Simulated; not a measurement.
**Ga started on a Be site next to Ga started on a Be site in antifluorite Be2C, 96 atoms, charge 0**

Level of theory: DFT, PBEsol, PAW, plane waves.

Command:

```sh
dft run in.yaml --threads 8 --pin off --max-ram 13300MiB --runs-dir r --events-out ev --progress --plain
```

The input less its lattice and atoms:

```yaml
crystal:
  symmetry: { detect: false }
kpoints:
  mp_grid: { grid: [1, 1, 1], shift: [0.25, 0.25, 0.25] }
hamiltonian:
  xc: pbesol
scf:
  occupations: { method: fermi_dirac, width: 0.01 }
relax:
  f_tol: 0.03
  max_steps: 80
  escape_saddle: false
  adjacent_minimum: "off"
output:
  forces: true
  eigenvalues: true
  populations: true
```

Start:

```xyz
96
Lattice="8.6213 0.0000 0.0000 0.0000 8.6213 0.0000 0.0000 0.0000 8.6213" Properties=species:S:1:pos:R:3 pbc="T T T"
Be    3.2197    1.0723    1.0467
Be    3.2342    1.0944    5.4354
Be    3.1957    5.4072    1.0983
Be    7.5229    1.0985    1.0600
Be    7.5827    1.0598    5.3912
Be    7.5175    5.4078    1.0539
Be    7.5376    5.3784    5.3634
Be    1.0965    3.2626    1.0836
Be    1.0610    3.2286    5.3496
Be    1.0818    7.5671    1.0534
Be    1.0442    7.5423    5.4135
Be    5.3578    3.2273    1.0794
Be    5.4278    3.2392    5.3772
Be    5.3823    7.5409    1.0833
Be    5.4031    7.5462    5.3787
Be    1.0142    1.0635    3.2458
Be    1.0870    1.0847    7.5434
Be    1.0965    5.3920    3.2282
Be    1.0955    5.3885    7.5250
Be    5.3987    1.0757    3.2368
Be    5.3507    1.0927    7.5344
Be    5.4001    5.3930    3.2088
Be    5.3783    5.3962    7.5651
Be    1.0818    1.0783    1.0627
Be    1.0920    1.0590    5.3887
Be    1.0423    5.3758    1.0615
Be    5.4049    1.0909    1.0653
Be    5.3853    1.0962    5.3641
Be    5.4079    5.4199    1.0602
Be    5.3966    5.3723    5.3952
Be    3.2511    3.2026    3.2415
Be    3.2422    3.2585    7.5163
Be    3.2691    7.5130    3.2833
Be    3.2355    7.5144    7.5495
Be    7.5274    3.2077    3.2172
Be    7.5636    3.2548    7.5369
Be    7.5636    7.5653    3.1983
Be    7.5290    7.5380    7.5371
Be    3.2268    3.2534    1.0573
Be    3.2304    3.2363    5.4104
Be    3.2397    7.5590    1.0793
Be    3.2452    7.5295    5.3908
Be    7.5426    3.2443    1.0697
Be    7.5462    3.2221    5.3868
Be    7.5373    7.5468    1.1119
Be    7.5611    7.4869    5.4132
Be    3.2620    1.1204    3.2540
Be    3.1944    1.0691    7.5185
Be    3.2442    5.3858    3.2524
Be    3.2187    5.3748    7.5362
Be    7.5401    1.0663    3.1998
Be    7.5307    1.1100    7.5427
Be    7.5566    5.3825    3.2192
Be    7.5375    5.3897    7.5708
Be    1.0895    3.2108    3.2429
Be    1.0579    3.2195    7.5492
Be    1.0530    7.5405    3.2236
Be    1.0384    7.5554    7.5305
Be    5.4081    3.2622    3.2576
Be    5.3957    3.2784    7.5376
Be    5.3719    7.5540    3.2382
Be    5.4059    7.5026    7.5359
Ga    3.2407    5.3518    5.3821
Ga    1.0973    5.4012    5.3946
C     8.6174    8.6007    0.0063
C     0.0063    8.6065    4.2721
C     0.0059    4.3050    0.0079
C     0.0009    4.3187    4.3041
C     4.2959    8.6036    0.0013
C     4.3461    0.0279    4.2970
C     4.3179    4.3099    8.5959
C     4.3465    4.3012    4.3422
C     2.1528    2.1703    0.0251
C     2.2017    2.1384    4.2822
C     2.1716    6.4651    0.0046
C     2.1585    6.4239    4.3174
C     6.4468    2.1605    8.6192
C     6.4876    2.1583    4.3266
C     6.4437    6.4572    8.6034
C     6.4569    6.4344    4.2935
C     2.1476    0.0078    2.1017
C     2.1513    0.0003    6.4596
C     2.1619    4.3175    2.1656
C     2.1657    4.2972    6.4542
C     6.4667    0.0170    2.1460
C     6.4461    8.6031    6.4557
C     6.4359    4.2984    2.1384
C     6.4992    4.2907    6.4446
C     0.0073    2.1582    2.1513
C     0.0345    2.1553    6.4649
C     8.6210    6.4613    2.1636
C     8.5993    6.4782    6.4536
C     4.2996    2.1644    2.1729
C     4.2906    2.1198    6.4665
C     4.3364    6.4627    2.1271
C     4.3517    6.4674    6.4612
```

Steps:

```json
{"step": "start", "energy less the first (eV)": "0.000", "largest force component (eV/Å)": "4.518"}
{"step": "1", "energy less the first (eV)": "-2.407", "largest force component (eV/Å)": "2.214"}
{"step": "2", "energy less the first (eV)": "-3.373", "largest force component (eV/Å)": "0.229"}
{"step": "3", "energy less the first (eV)": "-3.395", "largest force component (eV/Å)": "0.086"}
{"step": "4", "energy less the first (eV)": "-3.413", "largest force component (eV/Å)": "0.103"}
{"step": "5", "energy less the first (eV)": "-3.422", "largest force component (eV/Å)": "0.091"}
{"step": "6", "energy less the first (eV)": "-3.424", "largest force component (eV/Å)": "0.059"}
{"step": "7", "energy less the first (eV)": "-3.424", "largest force component (eV/Å)": "0.035"}
{"step": "8", "energy less the first (eV)": "-3.425", "largest force component (eV/Å)": "0.011"}
```

End:

```xyz
96
Lattice="8.6213 0.0000 0.0000 0.0000 8.6213 0.0000 0.0000 0.0000 8.6213" Properties=species:S:1:pos:R:3 pbc="T T T"
Be    3.2218    1.0794    1.0768
Be    3.2240    1.0814    5.3881
Be    3.2246    5.3905    1.0779
Be    7.5333    1.0812    1.0786
Be    7.5259    1.0859    5.3899
Be    7.5262    5.3924    1.0834
Be    7.4247    5.4153    5.4129
Be    1.0820    3.2105    1.0806
Be    1.0819    3.1048    5.3963
Be    1.0812    7.5366    1.0773
Be    1.0754    7.6345    5.3894
Be    5.3931    3.2203    1.0708
Be    5.4085    3.1923    5.3827
Be    5.3939    7.5294    1.0885
Be    5.4135    7.5544    5.3982
Be    1.0822    1.0833    3.2080
Be    1.0814    1.0800    7.5339
Be    1.0801    5.3977    3.1024
Be    1.0749    5.3921    7.6319
Be    5.3933    1.0733    3.2177
Be    5.3944    1.0913    7.5269
Be    5.4075    5.3847    3.1903
Be    5.4131    5.4011    7.5523
Be    1.0806    1.0776    1.0748
Be    1.0746    1.0750    5.3874
Be    1.0749    5.3902    1.0724
Be    5.3901    1.0787    1.0761
Be    5.3962    1.0788    5.3878
Be    5.3963    5.3906    1.0764
Be    5.4883    5.3955    5.3936
Be    3.2372    3.2139    3.2107
Be    3.2504    3.1902    7.5723
Be    3.2505    7.5757    3.1877
Be    3.2326    7.5541    7.5520
Be    7.5255    3.2022    3.1995
Be    7.5428    3.2333    7.5344
Be    7.5427    7.5371    3.2308
Be    7.5205    7.5714    7.5688
Be    3.2289    3.2176    1.0904
Be    3.2300    3.1146    5.4097
Be    3.2309    7.5434    1.0831
Be    3.2443    7.6457    5.3993
Be    7.5405    3.2289    1.0793
Be    7.5268    3.2082    5.3923
Be    7.5400    7.5383    1.0955
Be    7.5237    7.5694    5.4078
Be    3.2289    1.0934    3.2152
Be    3.2313    1.0857    7.5408
Be    3.2279    5.4141    3.1108
Be    3.2435    5.4010    7.6419
Be    7.5407    1.0820    3.2264
Be    7.5402    1.0983    7.5358
Be    7.5259    5.3954    3.2055
Be    7.5236    5.4106    7.5671
Be    1.0957    3.2081    3.2058
Be    1.0771    3.1920    7.5673
Be    1.0772    7.5699    3.1893
Be    1.0885    7.5533    7.5508
Be    5.4234    3.2006    3.1983
Be    5.4055    3.2315    7.5303
Be    5.4058    7.5327    3.2288
Be    5.4209    7.5702    7.5675
Ga    3.3164    5.3930    5.3886
Ga    0.9797    5.3887    5.3857
C     0.0045    0.0021    8.6206
C     0.0008    0.0021    4.3086
C     0.0009    4.3111    8.6209
C     8.5668    4.2447    4.2418
C     4.3093    0.0021    8.6209
C     4.3138    0.0014    4.3092
C     4.3135    4.3120    8.6198
C     4.3728    4.2488    4.2472
C     2.1565    2.1463    0.0035
C     2.1578    2.1432    4.3030
C     2.1562    6.4648    0.0028
C     2.1571    6.5361    4.2122
C     6.4671    2.1611    8.6133
C     6.4678    2.1419    4.3043
C     6.4666    6.4687    0.0119
C     6.4670    6.4654    4.3096
C     2.1566    0.0062    2.1434
C     2.1561    0.0056    6.4623
C     2.1576    4.3058    2.1405
C     2.1574    4.2153    6.5329
C     6.4670    8.6159    2.1587
C     6.4668    0.0145    6.4660
C     6.4676    4.3069    2.1393
C     6.4671    4.3122    6.4629
C     0.0018    2.1500    2.1473
C     8.6179    2.1477    6.4626
C     8.6177    6.4652    2.1452
C     8.5531    6.5268    6.5243
C     4.3112    2.1502    2.1477
C     4.3160    2.1464    6.4630
C     4.3160    6.4658    2.1438
C     4.3762    6.5264    6.5239
```

Self-consistency was reached.

Time: 37 s of wall time on 8 threads of a Platinum 8488C processor, on a host shared with other runs; peak host memory 1.3 GiB.

Problem. How much energy did the relaxation gain, and which atom moved most?

Solution. 3.42 eV in 8 steps, from a start with small random displacements; atom 76 (C) moved 0.15 Å, the median atom 0.04 Å (drift of the whole cell removed).

The run had no spin, and a state with a moment may lie lower. The one k point has no symmetry partners, which can distort the end along one axis.

Hardware: 8 threads of Intel Xeon Platinum 8488C. The machine was shared, and the program was a development build.
